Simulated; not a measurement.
Structure: an ordered 6-atom cell of In2GaN3 on the zincblende lattice (Imm2), at its r2SCAN minimum. It is orthorhombic, Imm2 (No. 44); conventional cell a = 3.399 Å, b = 10.252 Å, c = 4.845 Å, 14.07 Å³ an atom. Ga has 4 N at 1.94–2.00 Å; N has 2 Ga at 2.00 Å and 2 In at 2.17 Å; In has 4 N at 2.15–2.17 Å; N has 1 Ga at 1.94 Å and 3 In at 2.15–2.16 Å.

3 runs of the program on this cell differ in the functional (and in the settings that go with it). Levels are in eV from each run's valence top; v1 is the last filled band, c1 the first empty one.

Run A, mean stress -1.0 GPa (compression positive):
```tsv
point	v4	v3	v2	v1	c1	c2
Γ	-1.44	-0.13	-0.08	0.00	1.03	5.98
X	-1.70	-1.54	-0.58	-0.25	3.80	4.33
F₀	-2.55	-2.40	-2.11	-1.26	4.28	4.64
Λ₀	-1.02	-0.98	-0.70	-0.60	4.33	4.41
```

Run B, mean stress 0.0 GPa (compression positive):
```tsv
point	v4	v3	v2	v1	c1	c2
Γ	-1.35	-0.13	-0.08	0.00	0.35	5.23
X	-1.62	-1.45	-0.54	-0.23	3.10	3.52
F₀	-2.41	-2.28	-1.99	-1.20	3.62	3.98
Λ₀	-0.97	-0.92	-0.67	-0.55	3.54	3.59
```

Run C, mean stress +4.5 GPa (compression positive):
```tsv
point	v4	v3	v2	v1	c1	c2
Γ	-1.31	-0.14	-0.08	0.00	0.05	4.77
X	-1.60	-1.43	-0.53	-0.22	2.73	3.15
F₀	-2.35	-2.22	-1.95	-1.17	3.24	3.58
Λ₀	-0.95	-0.90	-0.66	-0.54	3.14	3.18
```

Task: Match the runs to PBE, r2SCAN, HSE06.

Result: A is HSE06, B is r2SCAN, C is PBE. In order of the gap: PBE 0.05, r2SCAN 0.35, HSE06 1.03 eV. The stress vanishes for r2SCAN, which relaxed the cell.

Simulation only: spin-unpolarised, and no claim that this is the phase found in nature.

Spin-orbit coupling is left out, which matters wherever the heavy atoms make up the band edges.

The stress of a hybrid is loosely converged in these runs.

Gaps or overlaps of about a tenth of an eV are at the limit of these meshes: between the points read a gap can be smaller or closed.

Wall-clock times with 6 atoms in the input: PBE band structure, 20 s on 2 threads; r2SCAN single point, 40 s on 2 threads; r2SCAN relaxation, 86 s on 2 threads; PBE relaxation, 93 s on 2 threads; HSE06 single point, 2.3 min on one NVIDIA H100 GPU, with 2 threads. They ran on 2 threads of AMD EPYC 7R13 (Zen 3), plus one NVIDIA H100 GPU for one of the runs. Each time covers all that its run computed. The hosts were shared, so the times are rough. The program was a development build.
